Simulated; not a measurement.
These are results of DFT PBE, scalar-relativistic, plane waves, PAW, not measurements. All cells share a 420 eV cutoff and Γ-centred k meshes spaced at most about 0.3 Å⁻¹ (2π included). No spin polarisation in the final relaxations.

Temperature and zero-point effects are left out.

Two relaxed structures of BeZnF₄:

1.

```
Be Zn F
1.0
     0.00000    4.01382    4.01382
     4.01382    0.00000    4.01382
     4.01382    4.01382    0.00000
Be Zn F
1 1 4
Direct
  0.25000 0.25000 0.25000
  0.50000 0.50000 0.50000
  0.36232 0.91303 0.36232
  0.36232 0.36232 0.36232
  0.91303 0.36232 0.36232
  0.36232 0.36232 0.91303
```

2.

```
Be Zn F
1.0
     7.12961    0.00000    0.00000
     0.00000    7.12961    0.00000
     0.00000    0.00000    7.12961
Be Zn F
3 3 12
Direct
  0.00000 0.50000 0.00000
  0.00000 0.00000 0.50000
  0.50000 0.00000 0.00000
  0.50000 0.00000 0.50000
  0.50000 0.50000 0.00000
  0.00000 0.50000 0.50000
  0.77104 0.50000 0.00000
  0.22896 0.50000 0.00000
  0.00000 0.50000 0.77104
  0.00000 0.50000 0.22896
  0.77104 0.00000 0.50000
  0.22896 0.00000 0.50000
  0.00000 0.77104 0.50000
  0.00000 0.22896 0.50000
  0.50000 0.00000 0.77104
  0.50000 0.00000 0.22896
  0.50000 0.77104 0.00000
  0.50000 0.22896 0.00000
```

Question: Which form is favoured at zero pressure, and by what margin per atom?

Answer: Cell 1 is lower, by 0.33 eV/atom. Cell 1 has space group F-43m (No. 216), 21.6 Å³/atom and a gap of 5.89 eV on its mesh; cell 2 has space group Pm-3m (No. 221), 20.1 Å³/atom and a gap of 4.02 eV. The lower one is the more open, so pressure narrows the difference. In cell 1, Be is surrounded by 4 F at 1.56 Å; around Zn lie 4 F at 1.91 Å; F has 1 Be at 1.56 Å and 1 Zn at 1.91 Å. In cell 2, around Be lie 4 F at 1.63 Å; around Zn lie 4 F at 1.93 Å; around F lie 1 Be at 1.63 Å and 1 Zn at 1.93 Å. Both come from invented guesses.

Kohn–Sham gaps at this level usually fall short of measured ones. A magnetic state wasn't ruled out in cells without spin, among them Pm-3m. Cells relaxed within their symmetry can be saddle points.

Timing: of two of the runs behind this (PBE cell relaxation; inputs of 6 to 18 atoms), the shorter took 11 s of wall time and the longer 3.4 min, on one thread of Intel Xeon 6975P-C (Granite Rapids) or Intel Xeon at 2.5 GHz (Skylake/Cascade Lake). Launch command: `dft run input.yaml --threads 1 --pin off --max-ram 2560MiB --backend cpu --events-out ev --progress --plain --runs-dir out`. The hosts were shared with other jobs. The program was a development build.
